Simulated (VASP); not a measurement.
The system is CuO.

```
Cu O
1.0
     0.00000    2.32725    2.32725
     2.32725    0.00000    2.32725
     2.32725    2.32725    0.00000
Cu O
1 1
Direct
  0.01840 0.02906 0.99610
  0.24852 0.21111 0.26797
```

The cell comes from a database or a generator and needn't be the stable form of this composition.

The cell isn't the ideal one: atoms moved at random, drawn with an rms of 0.15 Å.

- Program: VASP 6.6.1
- Task: relaxation of the atoms
- Functional: r2SCAN
- Potentials or basis: VASP PAW PBE potentials, release 64 (Cu, O)
- Cutoff: 520 eV
- k mesh: 7 × 7 × 7
- Occupations: gaussian, width 0.05 eV
- Spin: no spin polarisation

At the start: pressure -11.4 GPa; volume 12.60 Å³/atom.

Q: Where does the relaxation end?

A: Over 13 steps the energy falls by 42.6 meV/atom; space group F-43m (No. 216, to 0.05 Å).

The path:
```tsv
step	energy change (eV)	largest force (eV/Å)	pressure (GPa)
1	0.0000	0.9770	-11.45
2	-0.0237	0.7319	-12.19
3	-0.0621	0.3012	-13.61
4	-0.0691	0.2197	-13.89
5	-0.0719	0.2011	-14.05
6	-0.0740	0.2019	-14.16
7	-0.0795	0.2116	-14.42
8	-0.0817	0.1666	-14.48
9	-0.0847	0.0604	-14.55
10	-0.0848	0.0510	-14.55
11	-0.0849	0.0422	-14.57
12	-0.0852	0.0101	-14.56
13	-0.0852	0.0015	-14.55
```

Final structure:
```
Cu O
1.0
     0.00000    2.32725    2.32725
     2.32725    0.00000    2.32725
     2.32725    2.32725    0.00000
Cu O
1 1
Direct
  0.00864 0.99468 0.00724
  0.25828 0.24549 0.25683
```

Caveat: the PAW data sets were made with another functional, which shifts forces and pressure a little; an odd number of electrons without spin polarisation forces a metal; a magnetic or distorted state may lie lower; the run has no spin polarisation.

Run time: the r2SCAN relaxation behind this (2 atoms in its input) took 13 min of wall time on one MPI rank of Intel Xeon Platinum 8488C (Sapphire Rapids). The host was shared, so the time is rough.
